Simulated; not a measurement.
Method: DFT PBE, scalar-relativistic, plane waves, PAW. Settings: cutoff 420 eV, Γ-centred meshes spaced at most about 0.3 Å⁻¹, and about 0.25 Å⁻¹ or finer for metals (2π included), Gaussian smearing. No spin polarisation.

Formation energies are uncorrected and refer to the elements' standard structures at the same level (O₂ as a molecule).

All energies are static (0 K, no zero-point motion). Only the structures computed here compete, so a lower one can exist. Weakly bound directions are ill-defined at this level, which has no dispersion term. Spin–orbit coupling, which can matter for Bi and Hf, is left out.

A search for HfBi₂O₂ gave 6 distinct relaxed structures. Coordination counts O atoms around Bi and Hf (those within 1.25 times the shortest such distance or 1.15 times the sum of covalent radii; the shortest distance is added where it is long for a bond). Cells relaxed within their symmetry can be saddle points.

Question: Which structure of HfBi₂O₂ came out lowest?

Answer: The one with space group P-6m2 (No. 187), reached from: random cell. It has a = 3.243 Å, c = 11.533 Å, 21.0 Å³/atom, no gap on the mesh. Hf has 6 O at 2.21 Å; Bi has 1 Bi at 3.04 Å, 6 Bi at 3.24 Å and 3 O at 3.61 Å; around O lie 3 Hf at 2.21 Å, 1 O at 2.33 Å, 6 O at 3.24 Å and 3 Bi at 3.61 Å. Its energy over the elements is −1.50 eV/atom. Whether it is stable depends on the other phases of the system, which aren't compared here. An observed structure of this formula, if there is one, may be missing.

Space group P-6m2 (No. 187). a = 3.243 Å, b = 3.243 Å, c = 11.533 Å, α = 90.00°, β = 90.00°, γ = 120.00°
```tsv
atom	site	symmetry	x	y	z
Hf	1b	-6m2	0.0000	0.0000	0.5000
Bi	2i	3m.	0.6667	0.3333	0.8682
O	2h	3m.	0.3333	0.6667	0.3990
```

Question: How much higher is the P-3m1 structure with 19.8 Å³/atom and coordination Hf 6 from 4.1 Å, Bi 4 (reached from: CaZn2P2 type (P-3m1))?

Answer: 1.43 eV/atom. It has no gap on its mesh.

Question: How much higher is the I4/mmm structure with 21.1 Å³/atom and coordination Hf 2, Bi 5 from 2.9 Å (reached from: K2HgO2 type (I4/mmm))?

Answer: 0.67 eV/atom. It has no gap on its mesh.

Some candidate types were left out of the draw beforehand, so a known form may be missing.
